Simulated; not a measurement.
Calculated gradients around a point defect for ScF3 with hydrogen replacing F

Defect: hydrogen replacing F, neutral cell, 24 atoms; a cell of ScF3 (space group P6_3/mmc) built from a measured structure from the Crystallography Open Database (COD), with the ions relaxed around the defect (PBE).

```cif
data_Sc6HF17
_symmetry_space_group_name_H-M 'Amm2'
_symmetry_Int_Tables_number 38
_cell_length_a 8.0229
_cell_length_b 7.8163
_cell_length_c 13.5382
_cell_angle_alpha 90.000
_cell_angle_beta 90.000
_cell_angle_gamma 90.000
loop_
_atom_site_label
_atom_site_type_symbol
_atom_site_symmetry_multiplicity
_atom_site_Wyckoff_symbol
_atom_site_fract_x
_atom_site_fract_y
_atom_site_fract_z
Sc1 Sc 8 f 0.7495 0.2500 0.2500
Sc2 Sc 4 c 0.2545 0.5000 0.9999
H H 2 b 0.5000 0.5000 0.0020
F8 F 4 d 0.0000 0.2519 0.7506
F9 F 4 e 0.5000 0.2520 0.2494
F10 F 2 a 0.0000 0.5000 0.9988
F13 F 8 f 0.7457 0.3191 0.1060
F14 F 8 f 0.2568 0.3190 0.8940
F15 F 4 c 0.7521 0.5000 0.2879
F18 F 4 c 0.2510 0.5000 0.7121
```

One atom of each set is listed; the run and its k-mesh use a cell of 24 atoms with edges of 7.82, 7.82, 8.02 Å.

Method: Kohn–Sham DFT, r2SCAN, plane waves and PAW, scalar-relativistic, 500 eV cutoff, Γ-centred 3×3×3 k-points, Fermi–Dirac smearing 0.01 eV.

C_Q = eQV_zz/h, which is 24.18 MHz for Q = 1 b and V_zz = 10²¹ V/m²; η = (V_xx − V_yy)/V_zz.

Moments used: Q(2H) = 2.858 mb; Q(45Sc) = -220.0 mb. A dash for C_Q marks nuclei without such a moment.

The last gradient column comes from a run on the pure host: its own cell of 24 atoms at the same lattice, r2SCAN, 4×4×3 k-points, ions relaxed with PBE. Small differences can come from the two k-meshes.

Task: List the sites by distance from the defect with their parameters.

Result: The run is not spin-polarised.

```
site  atoms alike  distance (Å)  V_zz (10²¹ V/m²)     η  C_Q (MHz)  V_zz (η) in the pure host
   H            1          0.00              0.99  0.01      0.069              F 5.68 (0.08)
 Sc2            2          1.97              1.53  0.48      -8.16                0.49 (0.32)
 F13            4          2.80              5.18  0.06          –                5.32 (0.14)
 F14            4          2.82              5.17  0.05          –                5.32 (0.14)
  F9            2          3.87              5.74  0.10          –                5.68 (0.08)
 F10            1          4.01              6.08  0.08          –                5.68 (0.08)
 Sc1            4          4.37              0.56  0.55      -2.98                0.49 (0.32)
  F8            2          5.59              5.61  0.10          –                5.68 (0.08)
```

The nearest sites are listed, then the nearest (where missing) and the farthest of each element: 8 of 10 sites, with |V_zz| up to 5.33 on the others.

Against the pure host, among the host's own atoms, the gradient tensor moves most on Sc2 at 1.97 Å, by 1.84 along its most changed direction (V_zz from 0.49 to 1.53, now along another axis); on F8, the farthest listed (5.59 Å), it moves by 0.23. On Sc2 the largest value lies along another axis than in the host, so the two V_zz can't be compared directly.

The impurity has 2 Sc at 1.97 Å, angle 178°.

The defect repeats with the cell of 24 atoms, so it feels its images. F9, F10, Sc1 and F8 lie about as near to a second image as to the first, so V_zz and η there (zeros too) aren't those beside a lone defect. The relaxation keeps the site symmetry mm2 of the start, so the impurity can move only along its axis; a start off the site could end lower.

Time and hardware: of two timed runs behind this (inputs of 24 atoms), the shorter took 18 s of wall time and the longer 2.2 min, on 1 to 4 threads of Arm Neoverse V2. Launch command of the longer: `dft run input.yaml --threads 1 --pin off --max-ram 3072MiB --backend cpu --events-out ev --progress --plain --runs-dir out`. The machines were shared, and the program was a development build.
